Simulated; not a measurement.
Method: DFT PBE, scalar-relativistic, plane waves, PAW. All cells share a 420 eV cutoff and Γ-centred k meshes spaced at most about 0.3 Å⁻¹ (about 0.25 or finer for metals, 2π included). Spin is collinear.

Each guess is relaxed in cell and atoms at zero pressure, on a coarse mesh first where it starts far from rest and then on a converged one. The steps can't lower the symmetry of the start, but it can rise. Energies are static (0 K, no zero-point motion).

Two unrelaxed guesses for ScCoC4N4:

Guess 1. (collinear spin from parallel moments)

```
Sc Co C N
1.0
     6.00387    0.00000    0.00000
     0.00000    6.00387    0.00000
     0.00000    0.00000    6.00387
Sc Co C N
1 1 4 4
Direct
  0.00000 0.00000 0.00000
  0.50000 0.50000 0.50000
  0.19444 0.19444 0.19444
  0.19444 0.80556 0.80556
  0.80556 0.19444 0.80556
  0.80556 0.80556 0.19444
  0.30695 0.30695 0.30695
  0.30695 0.69305 0.69305
  0.69305 0.30695 0.69305
  0.69305 0.69305 0.30695
```

Guess 2. (collinear spin from parallel moments)

```
Sc Co C N
1.0
     6.01253    0.00000    0.00000
     0.00000    6.01253    0.00000
     0.00000    0.00000    6.01253
Sc Co C N
1 1 4 4
Direct
  0.50000 0.50000 0.50000
  0.00000 0.00000 0.00000
  0.18408 0.18408 0.18408
  0.18408 0.81592 0.81592
  0.81592 0.18408 0.81592
  0.81592 0.81592 0.18408
  0.29643 0.29643 0.29643
  0.29643 0.70357 0.70357
  0.70357 0.29643 0.70357
  0.70357 0.70357 0.29643
```

Question: Do they relax into the same structure? If not, which is lower?

Answer: No. Guess 2 ends lower, by 226 meV/atom. Guess 1: P-43m at 21.6 Å³/atom → P-43m at 22.9 Å³/atom; Guess 2: P-43m at 21.7 Å³/atom → P-43m at 20.8 Å³/atom. The shortest distance is 1.17 Å (C–N) in the end of guess 1 and 1.18 Å (C–N) in the end of guess 2. End of guess 1. Conventional cell: a = 6.121 Å. Sc is surrounded by 4 C at 2.23 Å; Co has 4 N at 1.90 Å; C has 1 N at 1.17 Å and 1 Sc at 2.23 Å; N is surrounded by 1 C at 1.17 Å and 1 Co at 1.90 Å. End of guess 2. Conventional cell: a = 5.927 Å. Sc has 4 N at 2.08 Å; Co is surrounded by 4 C at 1.87 Å; around C lie 1 N at 1.18 Å and 1 Co at 1.87 Å; N has 1 C at 1.18 Å and 1 Sc at 2.08 Å.

Ends held by symmetry can be saddle points. In such compounds of Co a zero gap at this level may well be an artefact, since no Hubbard U is applied. The magnetic state reached may not be the lowest. Some types were kept out of the candidates beforehand, so the set may lack a known form.
